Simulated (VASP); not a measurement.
Input of a VASP 6.6.1 run:

POSCAR

```
As2O3
1.0
    0.0000000000      5.5385500000      5.5385500000
    5.5385500000      0.0000000000      5.5385500000
    5.5385500000      5.5385500000      0.0000000000
As O
8 12
Direct
    0.3956395107      0.3956395107      0.3956395107
    0.4369185320      0.8543604893      0.8543604893
    0.3956395107      0.3956395107      0.8130814680
    0.8543604893      0.4369185320      0.8543604893
    0.8130814680      0.3956395107      0.3956395107
    0.8543604893      0.8543604893      0.8543604893
    0.3956395107      0.8130814680      0.3956395107
    0.8543604893      0.8543604893      0.4369185320
    0.9277656908      0.5722343092      0.5722343092
    0.3222343092      0.6777656908      0.3222343092
    0.5722343092      0.9277656908      0.9277656908
    0.6777656908      0.3222343092      0.6777656908
    0.5722343092      0.9277656908      0.5722343092
    0.3222343092      0.3222343092      0.6777656908
    0.9277656908      0.5722343092      0.9277656908
    0.6777656908      0.6777656908      0.3222343092
    0.3222343092      0.6777656908      0.6777656908
    0.5722343092      0.5722343092      0.9277656908
    0.6777656908      0.3222343092      0.3222343092
    0.9277656908      0.9277656908      0.5722343092
```

Contents of INCAR.step1:

```
SYSTEM = As2O3
PREC = Accurate ; ENCUT = 520
ISMEAR = -1 ; SIGMA = 0.02
LREAL = Auto ; LASPH = .True.
NELM = 80 ; NBANDS = 72
GGA = PE ; ALGO = Normal
EDIFF = 1E-4 ; LWAVE = .True.
LCHARG = .False.
```

The input INCAR.step2:

```
SYSTEM = As2O3
PREC = Accurate ; ENCUT = 520
EDIFF = 1E-8 ; ISMEAR = -1
SIGMA = 0.02 ; LREAL = Auto
LASPH = .True. ; NELM = 80
ALGO = Normal ; ISIF = 2
LWAVE = .False. ; LCHARG = .False.
METAGGA = R2SCAN ; LMIXTAU = .True.
LEFG = .True. ; NBANDS = 72
ISTART = 1
```

File KPOINTS:

```
Automatic mesh
0
Gamma
  3 3 3
  0 0 0
```

Potentials or basis: VASP PAW PBE potentials, release 64 (As, O).

Launch:

```console
$ cat potpaw_PBE.64/As/POTCAR potpaw_PBE.64/O/POTCAR > POTCAR
$ cp INCAR.step1 INCAR
$ mpirun -np 1 vasp_std > vasp.out
$ cp INCAR.step2 INCAR
$ mpirun -np 1 vasp_std > vasp.out
```

Question: Predict the largest force.

Answer: 0.519 eV/Å.

Question: What does it give for the pressure?

Answer: -2.8 GPa.

Question: Predict the band gap on the k mesh.

Answer: 4.53 eV, indirect (least direct gap 4.61 eV).

Forces on the atoms (eV/Å):
```
As   0.234  0.234  0.234
As  -0.234  0.234  0.234
As  -0.234 -0.234  0.234
As   0.234 -0.234  0.234
As   0.234 -0.234 -0.234
As  -0.234 -0.234 -0.234
As  -0.234  0.234 -0.234
As   0.234  0.234 -0.234
O    0.519  0.000  0.000
O    0.000  0.519  0.000
O   -0.519  0.000  0.000
O    0.000 -0.519  0.000
O    0.000  0.519  0.000
O    0.000  0.000  0.519
O    0.000 -0.519  0.000
O    0.000  0.000 -0.519
O   -0.519  0.000  0.000
O    0.000  0.000  0.519
O    0.519  0.000  0.000
O    0.000  0.000 -0.519
```

Caveat: the PAW data sets were made with another functional, which shifts forces and pressure a little; an odd mesh through Γ misses points on the zone boundary, where band edges often lie.

The VASP run behind this (20 atoms in its input) took 6.6 min on one MPI rank of Intel Xeon 6975P-C (Granite Rapids). The host was shared, so the time is rough.
